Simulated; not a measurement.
## BIr: convergence with ecutfock ratio

Crystal: BIr.

```xyz
2
Lattice="2.7359 0.0000 0.0000 0.0000 2.7359 0.0000 0.0000 0.0000 2.7359" Properties=species:S:1:pos:R:3 pbc="T T T"
B     1.3680    1.3680    1.3680
Ir    0.0000    0.0000    0.0000
```

The cell was built by a generator and needn't be a form met in nature.

| Item | Value |
| --- | --- |
| Program | unnamed code |
| Task | convergence study |
| Functional | PBE0 |
| Potentials or basis | JTH PAW |
| Cutoff | 720 eV |
| Density cutoff | 2880 eV |
| k mesh | 5 × 5 × 5 |
| Occupations | methfessel-paxton, width 0.05 eV |
| Spin | no spin polarisation |

These are the settings of the first run; the series varies ecutfock ratio, with any setting tied to it.

Hardware: 2 threads of Arm Neoverse V1 (shared host).

```tsv
ecutfock ratio	energy less the tightest run, at zero smearing (meV/atom)	SCF cycles	CPU time (s)	peak memory (GiB)
1	0.00	15	10	0.5
2	0.00	15	15	0.6
3	0.00	15	17	0.66
4	0.00	15	16	0.66
```

Against the tightest run, the energy stays within 1 meV/atom from 1 on. The tightest run that finished is the yardstick and may itself not be fully converged.

Caveat, for the tightest run too: the k mesh is coarse (spacing up to 0.46 Å⁻¹), so the values aren't converged, least of all with exact exchange.
